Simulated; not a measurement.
# Two states of GdTe2Pd2

```
CELL_PARAMETERS angstrom
4.13264 0.00029 -0.00141
0.00029 4.13269 -0.00366
-0.00298 -0.00774 8.74018
ATOMIC_POSITIONS crystal
Pd 0.09436 0.03674 0.96666
Pd 0.47256 0.45488 0.96563
Gd 0.51869 0.97311 0.74644
Te 0.98617 0.46532 0.60869
Te 0.42298 0.00065 0.35335
```

The numbers come from plane-wave PAW DFT: PBE, with U_eff = 3.32 eV on Gd f, U_eff = 3.14 eV on Pd d (all-electron-ortho-atomic projectors), 420 eV, 4×4×2 (shifted by 0, 0, 0.5 steps) k points, fermi-dirac occupations (width 0.1 eV). Nothing was relaxed.

State A: no moments (no spin polarisation). State B: Gd3 up (collinear spin).

Q: Compare the two self-consistent states.

A: State B is lower by 1705.4 meV an atom at zero smearing; in free energy at this smearing B lies -1693.1 meV an atom from A.

| state | free energy (meV/atom) | largest moment in a small sphere (μB) | net moment (μB/cell) | gap on mesh (eV) | pressure (GPa) | largest force (eV/Å) |
| --- | --- | --- | --- | --- | --- | --- |
| A | 1693.1 | 0.00 | 0.00 | metal | 1.4 | 4.25 |
| B | 0.0 | 6.95 | 7.01 | metal | 0.6 | 4.26 |

Origin: a cell with a point defect, so it need not be a known compound. Caveats: the k mesh is coarse if the cell is a metal; atoms or cell far from equilibrium; open f shell without moments.

Timing: of two timed runs behind this (inputs of 5 atoms), the shorter needed 52 s of wall time and the longer 8.4 min, on one thread (processor not recorded). The program was a development build.
